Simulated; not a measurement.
The calculation used an electronic-structure code, DFT PBE, scalar-relativistic, plane waves, PAW. All cells share a 420 eV cutoff and Γ-centred k meshes spaced at most about 0.3 Å⁻¹ (about 0.25 or finer for metals, 2π included). No spin polarisation.

All energies are static (0 K, no zero-point motion).

Two forms of Si4Ge2Ru were relaxed alike.

A.

```xyz
14
Lattice="3.5501 -4.0950 0.0000 3.5501 4.0950 0.0000 0.0000 0.0000 7.7430" Properties=species:S:1:pos:R:3 pbc="T T T"
Si    3.5501    2.6165    3.7000
Si    3.5501    2.6165    0.1715
Si    3.5501   -2.6165    4.0430
Si    3.5501   -2.6165    7.5715
Si    5.0211    0.0000    3.8715
Si    5.0211    0.0000    0.0000
Si    2.0792    0.0000    3.8715
Si    2.0792    0.0000    0.0000
Ge    4.9473    1.8403    5.8073
Ge    2.1530    1.8403    5.8073
Ge    4.9473   -1.8403    1.9358
Ge    2.1530   -1.8403    1.9358
Ru    3.5501    0.8585    1.9358
Ru    3.5501   -0.8585    5.8073
```

B.

```xyz
14
Lattice="3.9125 -2.8421 0.0000 3.9125 2.8421 0.0000 0.0000 0.0000 9.9394" Properties=species:S:1:pos:R:3 pbc="T T T"
Si    3.9125    2.6276    3.7850
Si    3.9125    2.6276    1.1847
Si    3.9125   -2.6276    6.1544
Si    3.9125   -2.6276    8.7547
Si    5.3891    1.5205    7.4545
Si    2.4360    1.5205    7.4545
Si    5.3891   -1.5205    2.4848
Si    2.4360   -1.5205    2.4848
Ge    5.3040    0.0000    4.9697
Ge    5.3040    0.0000    0.0000
Ge    2.5210    0.0000    4.9697
Ge    2.5210    0.0000    0.0000
Ru    3.9125    0.5738    2.4848
Ru    3.9125   -0.5738    7.4545
```

Problem. Which would you expect to be lower, and how large is the difference?

Solution. A is lower, by 25 meV/atom. A has space group Cmcm (No. 63), 16.1 Å³/atom and no gap on its mesh; B has space group Cmcm (No. 63), 15.8 Å³/atom and no gap. Counting Ge or Si atoms around Ru (for each partner element, those within 1.25 times its shortest distance or 1.15 times the sum of covalent radii, where it is the nearest in units of that sum or under 1.3; a plus sign parts groups by distance over the sum of covalent radii), A has Ru 8+2 and B has Ru 10. B holds Si–Si chains (shortest 2.41 Å); in A the shortest Si–Si distance is 2.56 Å, near bonding range too. Even the lower one lies +0.11 eV/atom against the reference forms of the elements (uncorrected), so neither is stable at this level. In A, Si on a site of symmetry m is surrounded by 1 Ru at 2.49 Å, 2 Si at 2.56 Å, 2 Ge at 2.64 Å, 2 Ge at 2.81 Å and 3 Si at 2.98–3.01 Å; Ge has 1 Ru at 2.57 Å, 6 Si at 2.64–2.81 Å, 1 Ge at 2.79 Å, 1 Ru at 3.04 Å and 2 Si at 3.05 Å; around Ru lie 6 Si at 2.49–2.58 Å, 2 Ge at 2.57 Å and 2 Ge at 3.04 Å; 1 more site not described. In B, Si on its first site is surrounded by 4 Si at 2.41–2.60 Å, 1 Ru at 2.43 Å, 2 Ge at 2.79 Å, 2 Si at 3.05 Å, 2 Ge at 3.20 Å and 2 Ge at 3.56 Å; Ge has 1 Ge at 2.78 Å, 6 Si at 2.79–3.00 Å, 2 Ru at 2.91 Å, 2 Ge at 3.06 Å, 2 Si at 3.20 Å and 2 Si at 3.56 Å; Ru has 6 Si at 2.43–2.56 Å and 4 Ge at 2.91 Å; 1 more site not described. Both come from invented guesses. The lowest form computed isn't among them: it has space group Cmcm (No. 63), 16.4 Å³/atom and lies 60 meV/atom below the best shown.

For metals, differences of a few meV/atom aren't resolved. Cells relaxed within their symmetry can be saddle points. Some structure types and database cells were kept out of the candidates from the start, so a known form may be missing.
